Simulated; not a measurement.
# ThSb in the zincblende structure

The computed numbers are results of PBE, scalar-relativistic (no spin polarisation) in a plane-wave PAW code at 420 eV, Γ-centred 8×8×8 mesh, 0.05 eV Gaussian smearing. The datasets are the program's generated set soft_2.

```
CELL_PARAMETERS angstrom
0.00000 3.54156 3.54156
3.54156 0.00000 3.54156
3.54156 3.54156 0.00000
ATOMIC_POSITIONS crystal
Th 0.00000 0.00000 0.00000
Sb 0.25000 0.25000 0.25000
```

The start was a prototype's sites filled with these elements. The Crystallography Open Database lists the compound in space group Fm-3m (rock salt), so this is a trial structure.

The cell is relaxed to zero pressure at this level.

```json
{
  "Space group": "F-43m (No. 216)",
  "Volume": "44.42 Å³/atom",
  "Band gap": "zero (metallic)",
  "Density of states at the Fermi level": "1.2 states/(eV·atom)",
  "Bader charges": "Th 1.49; Sb -1.49 e",
  "f electrons (orthogonalised atomic orbitals)": "Th 0.42",
  "Formation energy from the elements (0 K, uncorrected)": "-0.05 eV/atom",
  "Bulk modulus (Birch–Murnaghan)": "47 GPa",
  "Pressure derivative B0′": "4.3"
}
```

With 27 valence electrons in the calculation's cell and no magnetic order, the bands, two electrons each, can't all be full or empty: band theory demands a metal. (Only strong correlation, outside this picture, could make a Mott insulator of it.) A formal count (Th⁴⁺, Sb³⁻) leaves 1 electron a formula unit beyond the anions' closed shells. It goes into the bands above the anion p states, which fits the metal found.

Spin–orbit coupling, which matters for such heavy elements, is left out. Spin polarisation wasn't tried.

Cost: 8 of the runs behind this (PBE single point; inputs of 2 atoms) took 2.9 to 23 s of wall time each (median 3 s), on 2 threads of Arm Neoverse V1. Launch command: `dft run input.yaml --threads 2 --pin off --max-ram 3072MiB --backend cpu --events-out ev --progress --plain --runs-dir out`. The hosts were shared, so the times are rough. The program was a development build.
